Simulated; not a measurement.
SrBr₂ (fluorite), relaxed with r2SCAN. Space group Fm-3m (No. 225), cubic; a = 7.405 Å in the conventional setting, 33.84 Å³ an atom. Sr has 8 Br at 3.21 Å; Br has 4 Sr at 3.21 Å.

```yaml
crystal:
  lattice:
    - [0.00000, 3.70257, 3.70257]
    - [3.70257, 0.00000, 3.70257]
    - [3.70257, 3.70257, 0.00000]
  atoms:
    - { symbol: Sr, position: [0.00000, 0.00000, 0.00000] }
    - { symbol: Br, position: [0.25000, 0.25000, 0.25000] }
    - { symbol: Br, position: [0.75000, 0.75000, 0.75000] }
```

3 runs of the program on this cell differ in the functional (and in the settings that go with it). Levels are in eV from each run's valence top; v1 is the last filled band, c1 the first empty one.

Run A, mean stress -2.6 GPa (compression positive):

| point | v4 | v3 | v2 | v1 | c1 | c2 |
| --- | --- | --- | --- | --- | --- | --- |
| Γ | -2.28 | -0.42 | -0.42 | -0.42 | 3.78 | 4.91 |
| X | -2.15 | -0.45 | -0.45 | 0.00 | 4.22 | 5.73 |
| U | -1.98 | -0.80 | -0.65 | -0.13 | 4.75 | 5.79 |
| L | -1.70 | -1.54 | -1.25 | -1.25 | 5.46 | 5.46 |
| W | -1.41 | -1.41 | -0.36 | -0.11 | 5.12 | 5.56 |

Run B, mean stress 0.0 GPa (compression positive):

| point | v4 | v3 | v2 | v1 | c1 | c2 |
| --- | --- | --- | --- | --- | --- | --- |
| Γ | -2.47 | -0.47 | -0.47 | -0.47 | 6.41 | 7.51 |
| X | -2.37 | -0.47 | -0.47 | 0.00 | 6.76 | 8.44 |
| U | -2.17 | -0.85 | -0.69 | -0.13 | 7.32 | 8.48 |
| L | -1.83 | -1.64 | -1.37 | -1.37 | 8.16 | 8.16 |
| W | -1.53 | -1.53 | -0.37 | -0.13 | 7.71 | 8.27 |

Run C, mean stress +0.6 GPa (compression positive):

| point | v4 | v3 | v2 | v1 | c1 | c2 |
| --- | --- | --- | --- | --- | --- | --- |
| Γ | -2.23 | -0.42 | -0.42 | -0.42 | 4.19 | 5.12 |
| X | -2.11 | -0.44 | -0.44 | 0.00 | 4.51 | 5.91 |
| U | -1.94 | -0.78 | -0.63 | -0.12 | 5.02 | 5.98 |
| L | -1.66 | -1.49 | -1.22 | -1.22 | 5.67 | 5.67 |
| W | -1.37 | -1.37 | -0.35 | -0.11 | 5.38 | 5.80 |

Question: Match the runs to LDA, PBE, DDH-PBE0.

Answer: A is LDA, B is DDH-PBE0, C is PBE. In order of the gap: LDA 3.78, PBE 4.19, DDH-PBE0 6.41 eV.

Spin-unpolarised throughout. Whether this structure exists isn't addressed.

Spin-orbit coupling is left out.

The stress of a hybrid is loosely converged in these runs.

The meshes of the hybrids are coarse, so their gaps aren't converged to the digits shown.

Timing: 6 timed runs behind this (inputs of 3 atoms) took 0.98 to 26 s of wall time each (median 4.9 s), on 2 threads (processor not recorded). For example: LDA single point, 0.98 s; PBE band structure, 1.4 s; PBE relaxation, 3.2 s; r2SCAN relaxation, 7.1 s. Each time covers all that its run computed. The program was a development build.
